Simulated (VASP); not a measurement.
## VASP 6.6.1 run: AlAs

INCAR

```
NELM = 72
LWAVE = .FALSE.
LCHARG = .FALSE.
ISMEAR = -5
PREC = Accurate
LREAL = .FALSE.
NSW = 0
LASPH = .TRUE.
NBANDS = 11
IBRION = -1
ISIF = 2
SIGMA = 0.02
ENCUT = 520
EDIFF = 1E-7
GGA = PE
```

KPOINTS

```
KPOINTS created by Atomic Simulation Environment
0
Gamma
1 1 1
0 0 0
```

POSCAR

```
Al As
 1.0000000000000000
     0.0000000000000000    2.9808708696999999    2.9808708696999999
     2.9808708696999999    0.0000000000000000    2.9808708696999999
     2.9808708696999999    2.9808708696999999    0.0000000000000000
 Al  As
   1   1
Cartesian
  0.0000000000000000  0.0000000000000000  0.0000000000000000
  1.4904354348500000  1.4904354348500000  1.4904354348500000
```

The recommended PBE PAW datasets give the neutral cell 8 valence electrons.

Command

```
mpirun -np 1 vasp_std
```

Standard output (part)

```
POSCAR found type information on POSCAR AlAs
 POSCAR found :  2 types and       2 ions
 LDA part: xc-table for (Slater+PW92), standard interpolation
|     EEEEEEE  RRRRRR   RRRRRR   OOOOOOO  RRRRRR      ###     ###     ###     |
|     E        R     R  R     R  O     O  R     R     ###     ###     ###     |
|     E        R     R  R     R  O     O  R     R     ###     ###     ###     |
|     EEEEE    RRRRRR   RRRRRR   O     O  RRRRRR       #       #       #      |
|     E        R    R   R    R   O     O  R    R      ###     ###     ###     |
|     EEEEEEE  R     R  R     R  OOOOOOO  R     R     ###     ###     ###     |
|     IBZKPT: tetrahedron method fails for NKPT<4. NKPT = 1                   |
|       ---->  I REFUSE TO CONTINUE WITH THIS SICK JOB ... BYE!!! <----       |
```

VASP stopped before the first electronic step.

**Question.** What is wrong with this input?

**Answer.** Tetrahedra on too few k points. VASP stopped before the first electronic step.

Timing: the VASP run behind this (2 atoms in its input) lasted 0.8 s of wall time on one MPI rank of Intel Xeon Platinum 8488C. The host was shared with other jobs, which can slow a run.
